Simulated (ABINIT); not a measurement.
Crystal: C.

```xyz
1
Lattice="4.2552 0.0000 0.0000 0.0000 4.2552 0.0000 0.0000 0.0000 1.2823" Properties=species:S:1:pos:R:3 pbc="T T T"
C     2.1276    2.1276    0.6411
```

The cell was built by a generator and needn't be a form met in nature.

* Program: ABINIT 10.8.3 (patched build)
* Task: relaxation of cell and atoms
* Functional: BLYP
* Potentials or basis: SG15 NC PBE v1.2
* Cutoff: 1088 eV
* k mesh: 4 × 4 × 15
* Occupations: fermi-dirac, width 0.05 eV
* Spin: no spin polarisation

At the start: pressure -0.4 GPa; volume 23.22 Å³/atom.

**Question.** Where does the relaxation end?

**Answer.** Over 15 steps the energy falls by 5.5 meV/atom and the volume is 17.77 Å³/atom (-23.5 %); space group P4/mmm (No. 123, to 0.05 Å).

Step by step:
| step | energy change (eV) | largest force (eV/Å) | pressure (GPa) | volume (Å³) |
| --- | --- | --- | --- | --- |
| 1 | 0.0000 | 0.0000 | -0.45 | 23.22 |
| 2 | -0.0001 | 0.0000 | -0.15 | 23.19 |
| 3 | -0.0001 | 0.0000 | -0.08 | 23.17 |
| 4 | -0.0001 | 0.0000 | -0.02 | 23.14 |
| 5 | -0.0002 | 0.0000 | 0.11 | 23.04 |
| 6 | -0.0003 | 0.0000 | 0.34 | 22.76 |
| 7 | -0.0007 | 0.0000 | 0.66 | 22.13 |
| 8 | -0.0017 | 0.0000 | 2.64 | 18.37 |
| 9 | -0.0026 | 0.0000 | 1.48 | 19.67 |
| 10 | -0.0040 | 0.0000 | 1.01 | 19.14 |
| 11 | -0.0035 | 0.0000 | 0.07 | 16.23 |
| 12 | -0.0053 | 0.0000 | -0.07 | 18.36 |
| 13 | -0.0055 | 0.0000 | -0.02 | 17.98 |
| 14 | -0.0055 | 0.0000 | 0.01 | 17.71 |
| 15 | -0.0055 | 0.0000 | 0.00 | 17.77 |

Final structure:
```yaml
crystal:
  lattice:
    - [3.72566, 0.00000, 0.00000]
    - [0.00000, 3.72566, 0.00000]
    - [0.00000, 0.00000, 1.28032]
  atoms:
    - { symbol: C, position: [0.50000, 0.50000, 0.50000] }
```

Caveat: the k mesh is coarse (spacing up to 0.37 Å⁻¹), so the values aren't converged; the volume moved by over 15 %; the potentials were made for another functional, which shifts forces and pressure.

The BLYP cell relaxation behind this took 1.8 min (wall time) on one thread of Intel Xeon 6975P-C (Granite Rapids). Command: `abinit run.abi > log 2>&1`. The host was shared, so the time is rough.
